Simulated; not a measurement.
Input

```yaml
crystal:
  lattice:
    - [0.0, 3.8081113733, 3.8081113733]
    - [3.8081113733, 0.0, 3.8081113733]
    - [3.8081113733, 3.8081113733, 0.0]
  atoms:
    - { symbol: Cs, position: [0.0, 0.0, 0.0] }
hamiltonian:
  xc: r2scan
  pseudopotentials:
    kind: paw
    paw:
      Cs: "pseudopotentials/Cs.paw"
basis:
  ecutwfc: 500
  fft_grid_basis: typed
kpoints:
  mp_grid: { grid: [7, 7, 7], shift: [0, 0, 0] }
magnetization:
  spin_polarized: false
scf:
  occupations: { method: fermi_dirac, width: 0.1 }
relax:
  max_steps: 60
  f_tol: 0.01
  cell: {}
```

Terminal output

```
Engine: dft, x86_64-unknown-linux-gnu
Pseudopotentials: kind: paw
Pseudopotential: Cs, paw, valence charge 9, recommended cutoff 500 eV (meta_gga) 
Functional definition: r2SCAN
  parameter k0 = 0.174
  parameter k1 = 0.065
  parameter a1 = 4.9479
  exchange = r2scan_x(k0 = k0, k1 = k1, a1 = a1)
  correlation = r2scan_c
Crystal: 1 atoms, lattice volume = 110.448 Å³
Basis set: ecut = 500 eV, 2741 PW (Γ), exchange–correlation on 160×160×160 points (64 copies of the dense FFT grid, shifted against one another)
Bands: 9, of which v1, the nominal top of the filled ones, is band 5 counted from 1 (4 counted from 0)
Symmetry: 48 space group operations
Space group: Fm-3m (ITA 225), of the structure as read, at distance tolerance 4.8e-5 Å
k-points: 20 of 343
Non-local potential: Cs, projectors of the file, l = 0: 3, l = 1: 2, l = 2: 2, l = 3: 2
PAW form: soft (Blöchl's): semilocal exchange-correlation on the pseudo side does not see the compensation charge
PAW frozen core: Cs, regenerated for the run's functional (the file was generated under x = pbe(κ = 0.804, μ = 0.2195149727645171), c = pbe(β = 0.06672455060314922))
PAW one-centre angular grid: Cs, 302 points (default); XC on 160 Gauss nodes
Initial density: superposition of atomic densities (neutral atoms: chi_scale 0, normalization atom), corrected by the library's trained network
Initial wavefunctions: pseudopotential atomic-orbital guess
Functional: x = r2scan, c = r2scan; τ floored in thin density (d = 2e-4 eV/Å³)
SCF iter   1: F=—  HF=-5685.935127 eV  |F-HF|=—  |Δ(HF+E_count)|=         —  Δρ=2.16e-3  dr2=6.32e-3  dr2_τ=1.67e-4  ethr=1.77e-3  ⟨swp⟩=6.0  Hψ=1526  notcnv=0
SCF iter   2: F=—  HF=-5685.934478 eV  |F-HF|=—  |Δ(HF+E_count)|=   6.49e-4  Δρ=8.09e-4  dr2=5.49e-4  dr2_τ=7.96e-5  ethr=7.02e-5  ⟨swp⟩=2.0  Hψ=520  notcnv=0
SCF iter   3: F=—  HF=-5685.935053 eV  |F-HF|=—  |Δ(HF+E_count)|=   5.74e-4  Δρ=2.79e-4  dr2=6.46e-5  dr2_τ=6.33e-6  ethr=6.10e-6  ⟨swp⟩=2.0  Hψ=263  notcnv=0
SCF iter   4: F=—  HF=-5685.935168 eV  |F-HF|=—  |Δ(HF+E_count)|=   1.15e-4  Δρ=1.42e-5  dr2=2.98e-7  dr2_τ=7.16e-9  ethr=7.17e-7  ⟨swp⟩=2.0  Hψ=278  notcnv=0
iter 5 did not close the SCF: its close was put off for the readings that it lacked (scf_convergence_deferred on its scf_iter line)
SCF iter   5: F=-5685.935168 eV  HF=-5685.935168 eV  |F-HF|=6.46e-9  |Δ(HF+E_count)|=   7.55e-8  Δρ=2.31e-6  dr2=6.67e-9  dr2_τ=5.96e-10  ethr=3.31e-9  ⟨swp⟩=2.1  Hψ=286  notcnv=0
SCF iter   6: F=-5685.935168 eV  HF=-5685.935168 eV  |F-HF|=3.35e-10  |Δ(HF+E_count)|=   1.08e-8  Δρ=5.55e-7  dr2=5.50e-10  dr2_τ=3.05e-11  ethr=7.41e-11  ⟨swp⟩=3.0  Hψ=703  notcnv=0
...
Basis set: ecut = 500 eV, 3119 PW (Γ), exchange–correlation on 180×180×180 points (64 copies of the dense FFT grid, shifted against one another)
Initial wavefunctions: pseudopotential atomic-orbital guess (no wavefunctions were taken with the density)
iter 1 solved again at ethr=7.49e-8 eV; its pass at ethr=3.10e-3 eV (dr2=6.74e-6 eV) is discarded
SCF iter   1: F=—  HF=-5685.944361 eV  |F-HF|=—  |Δ(HF+E_count)|=         —  Δρ=7.09e-6  dr2=6.26e-9  dr2_τ=1.34e-8  ethr=7.49e-8  ⟨swp⟩=3.6  Hψ=2160  notcnv=0
SCF iter   2: F=—  HF=-5685.944376 eV  |F-HF|=—  |Δ(HF+E_count)|=   1.50e-5  Δρ=3.59e-6  dr2=1.21e-9  dr2_τ=7.84e-9  ethr=6.96e-11  ⟨swp⟩=2.5  Hψ=299  notcnv=0
SCF iter   3: F=—  HF=-5685.944376 eV  |F-HF|=—  |Δ(HF+E_count)|=   1.62e-7  Δρ=6.31e-7  dr2=7.83e-11  dr2_τ=1.87e-10  ethr=1.35e-11  ⟨swp⟩=2.7  Hψ=306  notcnv=0
SCF iter   4: F=—  HF=-5685.944376 eV  |F-HF|=—  |Δ(HF+E_count)|=   6.07e-9  Δρ=6.09e-8  dr2=1.28e-11  dr2_τ=3.29e-13  ethr=1.00e-12  ⟨swp⟩=6.6  Hψ=759  notcnv=0
SCF iter   5: F=-5685.944376 eV  HF=-5685.944376 eV  |F-HF|=9.09e-13  |Δ(HF+E_count)|=    0.00e0  Δρ=2.03e-8  dr2=7.75e-13  dr2_τ=1.19e-13  ethr=1.00e-12  ⟨swp⟩=5.6  Hψ=666  notcnv=0
SCF 5 converged in 5 iterations: F = -5685.944376 eV  dr2 = 7.75e-13
relax step   5: F+E_penalty+E_count = -5685.94437639 eV  Δ(F+E_penalty+E_count) = -2.065e-5 eV  max|allowed force component| = 0.000e0 eV/Å  Δτ_max = 0.0000 Å  P = +0.002 GPa  Ω = 123.599 Å³  stress off target by 2.25e-3 GPa  SCF on the basis re-selected at this cell (its energy is not comparable with the rows above)  (5 SCF iters)
basis re-selected at this cell: Δ(F+E_penalty+E_count) = -2.065e-5 eV, ΔP = +0.000 GPa vs the last step (what re-selecting the basis moved, of the pressure what is left beyond the Pulay correction that the steps carried, after the strain that the cell walked since its last selection, with what the two solves' SCF thresholds leave and, on support functions, any second-order correction that the steps lacked; it is no measure of the basis error at this ecutwfc). The dense FFT grid was sized anew with the basis: this SCF ran on 45×45×45 points, the steps before it on 40×40×40, so part of this shift can come from that change (see relax.cell in the input reference). This SCF's stress stands 2.25e-3 GPa from its target on what of the cell is left free (relax.cell.stress_tol is 5.00e-2 GPa) and its largest allowed force component is 0.00e0 eV/Å (relax.f_tol is 1.00e-2 eV/Å): within both
SCF converged after 5 iterations
Free energy (F): -5685.944376 eV
Harris-Foulkes:  -5685.944376 eV  (|F-HF|=9.09e-13)
Internal energy: -5685.911336 eV  (E = F + TS)
E sigma→0 (E₀):  -5685.927856 eV
Entropy (-TS):   -0.033040 eV (-33.040 meV/atom)
Fermi energy:    2.028570 eV
--- Per-component energies (eV) ---
  E_band       = -99.648668
  E_kinetic    = 140.747005
  E_local      = -406.258332  (includes V_loc(G=0)·N_el)
  E_nonlocal   = 29.263819
  E_hartree    = 142.568650
  E_xc         = -160.829312
  E_vxc        = -135.554065  (∫ρ·V_xc dr)
  E_paw        = -5093.303604  (= ΣΔE_a)
  E_vpaw       = -19.793522  (= ΣTr[D̂ρ^β])
  E_aug_tail   = -0.000000  (compensation charges beyond the density's cutoff)
  E_vtau       = 6.809127  (kinetic-family band-sum trace: ∫τ·v_τ [+ j·A + Jᵃ·Aᵃ] dr)
  E_ewald      = -338.149442
  E_core_change = 0.049879  (= ΣΔE_core)
  E_smearing   = -0.033040  (= −TS)
  E_closure    = 0.000000  (closes the sum)
  Σ components = -5685.944376   (vs F -5685.944376, Δ=0.00e0)
--- Forces (eV/Å), atoms counted from 1 ---
  atom   1  Cs    -0.00000000    -0.00000000    -0.00000000
  max |Σ_I F_I| component: 1.41e-33 eV/Å
--- Stress (GPa, compression-positive) ---
        0.002248      -0.000000      -0.000000
       -0.000000       0.002248      -0.000000
       -0.000000      -0.000000       0.002248
  P = ⅓ Tr σ = 0.0022 GPa (0.022 kbar)
--- Relaxed structure (4 steps of the walk, 4 accepted, 1 SCFs on fresh bases) ---
  F+E_penalty+E_count = -5685.94437639 eV   max|allowed force component| = 0.000e0 eV/Å   (the final SCF, on the basis selected at the relaxed cell)
  cell:  # Å, volume = 123.5985 Å³
    - [1.3482458893975998e-33, 3.9536154709797704, 3.9536154709797704]
    - [3.9536154709797704, 7.446010459008749e-34, 3.9536154709797704]
    - [3.9536154709797704, 3.9536154709797704, 3.683819629153738e-34]
  atoms:
    - { symbol: Cs, position: [0.0, 0.0, 0.0] }
```

Launched by

```sh
dft run input.yaml --threads 1 --pin off --max-ram 3584MiB --backend cpu --events-out ev --progress --plain --runs-dir out
```

On 1 thread of Intel(R) Xeon(R) Platinum 8259CL CPU @ 2.50GHz (Skylake/Cascade Lake) (shared host) this took about 37 s of wall time and 32 s of CPU time.
